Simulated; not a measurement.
MgSe:

```xyz
2
Lattice="4.4903 0.0000 0.0000 -2.2451 3.8887 0.0000 0.0000 0.0000 2.7588" Properties=species:S:1:pos:R:3 pbc="T T T"
Mg    0.0000    0.0000    0.0000
Se    2.2451    1.2962    1.3794
```

The cell was built by a generator and needn't be a form met in nature.

| Item | Value |
| --- | --- |
| Program | unnamed code |
| Task | relaxation of cell and atoms |
| Functional | BLYP |
| Dispersion | D3(BJ) |
| Potentials or basis | built-in PAW |
| Cutoff | 420 eV (not typed: the program's choice for these potentials) |
| k mesh | 7 × 7 × 10 |
| Occupations | fermi-dirac, width 0.05 eV |
| Spin | no spin polarisation |

At the start: volume 24.09 Å³/atom.

Q: How do energy, volume and symmetry change on relaxing?

A: It ends after 13 steps and the volume is 20.44 Å³/atom (-15.2 %); space group P-6m2 (No. 187, to 0.05 Å).

The path:
```
step  energy change (eV)  largest force (eV/Å)  volume (Å³)
   1              0.0000                0.0000        48.17
   2             -0.2549                0.0000        47.34
   3             -0.6384                0.0000        46.70
   4             -1.0733                0.0000        45.05
   5             -1.4193                0.0000        42.99
   6             -1.5206                0.0000        39.28
   7             -1.5313                0.0000        40.75
   8             -1.5316                0.0000        40.72
   9             -1.5316                0.0000        40.73
  10             -1.5387                0.0000        40.73
  11             -1.5390                0.0000        40.86
  12             -1.5390                0.0000        40.87
  13             -1.5391                0.0000        40.87
```

Final structure:
```
CELL_PARAMETERS angstrom
3.71192 0.00000 0.00000
-1.85596 3.21461 0.00000
0.00000 0.00000 3.42524
ATOMIC_POSITIONS crystal
Mg 0.00000 0.00000 0.00000
Se 0.66667 0.33333 0.50000
```

Caveat: the volume moved by over 15 %; the plane-wave basis is chosen anew once the cell has moved, so the energies of steps on either side of that aren't comparable; the PAW data sets come from PBE, with cores solved anew for the run's functional, which leaves a small shift of forces and pressure.

Timing: the BLYP+D3(BJ) cell relaxation behind this (2 atoms in its input) took 27 s (wall time) on 2 threads of Arm Neoverse V2, with a peak memory of 0.34 GiB. Command: `dft run input.yaml --threads 2 --pin off --max-ram 5632MiB --backend cpu --events-out ev --progress --plain --runs-dir out`. The host was shared, and the program was a development build.
